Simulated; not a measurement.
A 12-atom cell of Ba₃MgF₈ built on the fluorite structure (relaxed group Cmmm) at its r2SCAN geometry, run at 2 levels of theory. Values at 0 K without nuclear motion; no magnetic order is allowed, and the phase may be a hypothetical one.

The PBE+SOC input:
```yaml
crystal:
  lattice:
    - [4.0448582128, -5.896652403, 0.0]
    - [4.0448582128, 5.896652403, 0.0]
    - [0.0, 0.0, 4.352072969]
  atoms:
    - { symbol: Ba, position: [0.0, 0.5, 0.0] }
    - { symbol: F, position: [0.3211516533, 0.0939584109, 0.5] }
    - { symbol: F, position: [0.0939584109, 0.3211516533, 0.5] }
    - { symbol: Ba, position: [0.5, 0.5, 0.5] }
    - { symbol: F, position: [0.8892141418, 0.1107858582, 0.0] }
    - { symbol: F, position: [0.6187088538, 0.3812911462, 0.0] }
    - { symbol: Mg, position: [0.0, 0.0, 0.5] }
    - { symbol: F, position: [0.3812911462, 0.6187088538, 0.0] }
    - { symbol: F, position: [0.1107858582, 0.8892141418, 0.0] }
    - { symbol: Ba, position: [0.5, 0.0, 0.0] }
    - { symbol: F, position: [0.9060415891, 0.6788483467, 0.5] }
    - { symbol: F, position: [0.6788483467, 0.9060415891, 0.5] }
kpoints:
  mp_grid: { grid: [4, 4, 6] }
  band_path:
    path:
      - [0.0, 0.0, 0.0]
      - [-0.5, 0.5, 0.0]
      - [-0.3676347296, 0.6323652704, 0.0]
      - [0.3676347296, 0.3676347296, 0.0]
      - [0.0, 0.0, 0.5]
      - [0.3676347296, 0.3676347296, 0.5]
      - [-0.3676347296, 0.6323652704, 0.5]
      - [-0.5, 0.5, 0.5]
      - [0.0, 0.5, 0.0]
    npoints: 1
hamiltonian:
  xc: pbe
scf:
  occupations: { method: fixed }
  n_extra_bands: 14
magnetization:
  noncollinear: true
  spin_orbit: true
output:
  forces: true
  stress: true
  eigenvalues: true
  write_density: true
  write_potential: true
  elf: true
  volumetric_format: npy
```

Main results, then, where recorded, the levels near the gap in eV from the Fermi energy (columns number the bands from 0), one row a point of the path (Γ, Y, C₀, Σ₀, Z, A₀, E₀, T, S):
```
Crystal: 12 atoms, lattice volume = 207.604 Å³
Symmetry: 8 space group operations + 8 with time reversal
Magnetic group: BNS 65.482 (UNI 580)
```
```
Basis set: ecut = 420 eV, 4057 PW (Γ)
k-points: 28 of 96
SCF 1 converged in 12 iterations: F = -26275.269558 eV  dr2 = 3.81e-8
Free energy (F): -26275.269558 eV
Fermi energy:    4.384884 eV
--- Forces (eV/Å), atoms counted from 1 ---
  atom   1  Ba      0.00000      0.00000      0.00000
  atom   2  F       0.06174    -0.05410      0.00000
  atom   3  F       0.06174      0.05410      0.00000
  atom   4  Ba      0.00000      0.00000      0.00000
  atom   5  F       0.00000      0.04888      0.00000
  atom   6  F       0.00000    -0.02449      0.00000
  atom   7  Mg      0.00000      0.00000      0.00000
  atom   8  F       0.00000      0.02449      0.00000
  atom   9  F       0.00000    -0.04888      0.00000
  atom  10  Ba      0.00000      0.00000      0.00000
  atom  11  F     -0.06174    -0.05410      0.00000
  atom  12  F     -0.06174      0.05410      0.00000
--- Stress (GPa, compression-positive) ---
        1.837260       0.000000       0.000000
        0.000000       1.877703       0.000000
        0.000000       0.000000       1.871842
  P = ⅓ Tr σ = 1.8623 GPa (18.623 kbar)
```

PBE+SOC gives an indirect gap of 5.20 eV, from Z to Γ; the least direct gap is 5.23 eV at Γ.

Task: Another run on the same cell gave
```
Basis set: ecut = 420 eV, 4057 PW (Γ)
k-points: 9 of 16
SCF 1 stopped early in 2 iterations: F = -26260.923452 eV  dr2 = 2.88e-4
SCF 2 stopped early in 7 iterations: F = -26274.532470 eV  dr2 = 5.59e-6
hybrid outer 1: dexx = +3.474e-2 eV, tail = 1.05e-4 eV
SCF 3 converged in 7 iterations: F = -26274.532747 eV  dr2 = 6.78e-10
hybrid outer 2: dexx = +8.723e-7 eV, tail = 3.38e-8 eV, Δε = 3.54e-3 eV, ΔF = 2.19e-3 eV/Å
Free energy (F): -26274.532747 eV
Fermi energy:    2.904270 eV
--- Forces (eV/Å), atoms counted from 1 ---
  atom   1  Ba      0.00000      0.00000      0.00000
  atom   2  F       0.01933    -0.00851      0.00000
  atom   3  F       0.01933      0.00851      0.00000
  atom   4  Ba      0.00000      0.00000      0.00000
  atom   5  F       0.00000      0.09514      0.00000
  atom   6  F       0.00000    -0.03558      0.00000
  atom   7  Mg      0.00000      0.00000      0.00000
  atom   8  F       0.00000      0.03558      0.00000
  atom   9  F       0.00000    -0.09514      0.00000
  atom  10  Ba      0.00000      0.00000      0.00000
  atom  11  F     -0.01933    -0.00851      0.00000
  atom  12  F     -0.01933      0.00851      0.00000
--- Stress (GPa, compression-positive) ---
        0.224980       0.000000       0.000000
        0.000000       0.366932       0.000000
        0.000000       0.000000       0.614777
  P = ⅓ Tr σ = 0.4022 GPa (4.022 kbar)
```
```tsv
band_44	band_45	band_46	band_47	band_48	band_49	band_50
-0.617	-0.471	-0.445	-0.037	7.056	8.438	9.660
-0.675	-0.592	-0.435	-0.228	8.205	8.358	9.328
-0.677	-0.631	-0.445	-0.214	8.185	8.350	9.395
-0.677	-0.631	-0.445	-0.214	8.185	8.350	9.395
-0.688	-0.508	-0.462	0.000	7.917	8.551	9.024
-0.727	-0.634	-0.496	-0.210	7.429	8.752	9.084
-0.727	-0.634	-0.496	-0.210	7.429	8.752	9.084
-0.828	-0.614	-0.446	-0.259	7.272	8.749	9.377
-0.666	-0.539	-0.461	-0.210	7.862	8.474	9.211
```
Which level of theory and mesh gave it?

Result: It is HSE06, judged by the exchange loop and the size of the gap (a near hybrid could fit too), on 2×2×4; the blocks that differ from the first input, but for the band path:
```yaml
kpoints:
  mp_grid: { grid: [2, 2, 4] }
hamiltonian:
  xc: hse06
scf:
  occupations: { method: fixed }
  n_extra_bands: 7
```
(magnetization left out)
With HSE06 the valence top lies at Z and the conduction bottom at Γ, 7.06 eV higher; the smallest vertical gap, at Γ, is 7.09 eV. The mean pressure at these positions is +0.4 GPa, compression counted positive. The stress of a hybrid is loosely converged here.

Small level splittings and stresses of the hybrids carry the error of their coarser meshes.

Totals of different functionals, or with and without spin-orbit coupling, can't be compared.

Only the levels marked +SOC include spin-orbit coupling.

The meshes of the hybrids are coarse, so their gaps aren't converged to the digits shown.

Cost: 5 timed runs behind this (inputs of 12 atoms) took 24 to 62 s of wall time each (median 29 s), on one NVIDIA H100 GPU, with 2 threads of AMD EPYC 7R13 (Zen 3). Of these: r2SCAN relaxation, 24 s; PBE band structure, 29 s; PBE relaxation, 35 s; HSE06 single point, 62 s. The times give a sense of scale, and aren't a controlled comparison. The hosts were shared, so the times are rough. The program was a development build.
